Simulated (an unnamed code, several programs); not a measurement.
Rocksalt CsCl, relaxed with PBE in the unnamed code (plane waves, PAW): it is cubic, Fm-3m (No. 225); conventional cell a = 7.069 Å, 44.16 Å³ an atom. Cs is surrounded by 6 Cl at 3.53 Å; Cl is surrounded by 6 Cs at 3.53 Å. The cell was then scaled with its shape and fractional coordinates held. The cell comes from a prototype generator: it can be a known phase or a hypothetical one. Spin polarisation is off.

```tsv
V (Å³/atom)	E (meV/atom)
41.513	7.65
44.162	0.00
45.487	1.12
46.812	4.82
```

Question: Pass a cubic E = c₀ + c₁u + c₂u² + c₃u³, with u = V − 44.493 Å³, through these points.

Answer: c₀ = 0.01, c₁ = +0.311, c₂ = 0.850, c₃ = -0.0386 (meV and Å³).

Question: Where is the minimum, and what bulk modulus follows?

Answer: dE/du = 0 at u = -0.181, so V₀ = 44.31 Å³. B = V₀ d²E/dV² = 44.31 × (2c₂ + 6c₃u) = 44.31 × 1.742 = 77 meV/Å³, and 1 meV/Å³ is 0.16022 GPa: 12 GPa. A third-order Birch-Murnaghan fit to all five points gives 44.30 Å³ and 12 GPa.

Question: Predict the energy and the pressure at the withheld volume, 42.838 Å³.

Answer: With u = -1.655: E ≈ 2.00 meV and P = −dE/dV ≈ +0.45 GPa. The run gives 1.97 meV and, from its stress, +0.45 GPa.

Time and hardware: 5 of the runs behind this (PBE single point; inputs of 2 atoms) needed 0.69 to 0.72 s of wall time each (median 0.71 s), on 2 threads of Arm Neoverse V2. The hosts were shared with other jobs. The unnamed code was a development build.
